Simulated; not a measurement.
Crystal: PO₂, fluorite type, 3 atoms in the cell.

Computed with r²SCAN, plane waves, PAW datasets (earlier set, tuned by hand) (development build).

Cutoff 1050 eV; k-mesh 12×12×12 Γ-centred; Fermi–Dirac smearing of 0.1 eV; no spin polarisation.

(1) What equilibrium volume, lattice constant and bulk modulus does this give?

Results:

(1) V₀ = 8.828 Å³/atom (a₀ = 4.732 Å), B₀ = 200 GPa, B₀′ = 3.85. The points behind the fit:

| V (Å³/atom) | a (Å) | E − E(min) (meV/atom) | P (GPa) |
| --- | --- | --- | --- |
| 8.342 | 4.6431 | 18.08 | 12.63 |
| 8.614 | 4.6930 | 3.14 | 5.15 |
| 8.886 | 4.7419 | 0.00 | -1.29 |
| 9.158 | 4.7898 | 7.03 | -6.85 |
| 9.430 | 4.8368 | 22.80 | -11.62 |

The stress includes the program's correction for the finite plane-wave basis.

This cubic structure is a model: it isn't the usual form of the substance at ambient conditions, and such phases are metastable or hypothetical. The k-mesh is modest, so these values aren't fully converged in k.
